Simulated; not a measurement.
## Two states of GdB₆

```
CELL_PARAMETERS angstrom
4.09765 0.00000 0.00000
0.00000 4.09765 0.00000
0.00000 0.00000 4.09765
ATOMIC_POSITIONS crystal
Gd 0.50000 0.50000 0.50000
B 0.29300 0.00000 0.00000
B 0.00000 0.29300 0.00000
B 0.70700 0.00000 0.00000
B 0.00000 0.70700 0.00000
B 0.00000 0.00000 0.29300
B 0.00000 0.00000 0.70700
```

Level: PBE; 420 eV; 6×6×6 Γ-centred mesh; fermi-dirac occupations (width 0.1 eV); the program, fixed geometry.

State A: Gd1 up (collinear spin). State B: no moments (no spin polarisation).

Problem. Which state is lower, and how do they differ?

Solution. State A is lower by 1019.1 meV an atom at zero smearing; in free energy at this smearing B lies +964.1 meV an atom from A.

```json
{"state": "A", "free energy (meV/atom)": "0.0", "largest moment in a small sphere (μB)": "6.72", "net moment (μB/cell)": "6.73", "gap on mesh (eV)": "metal", "pressure (GPa)": "5.0", "largest force (eV/Å)": "2.24"}
{"state": "B", "free energy (meV/atom)": "964.1", "largest moment in a small sphere (μB)": "0.00", "net moment (μB/cell)": "0.00", "gap on mesh (eV)": "metal", "pressure (GPa)": "5.5", "largest force (eV/Å)": "2.13"}
```

Origin: a known structure type with other elements, at an estimated volume, so it need not be a known compound. Caveats: atoms or cell far from equilibrium; f shells without a U or exact exchange are poorly placed; open f shell without moments.

Timing: of two timed runs behind this (inputs of 7 atoms), the shorter needed 58 s of wall time and the longer 69 s, on one thread (processor not recorded). The program was a development build.
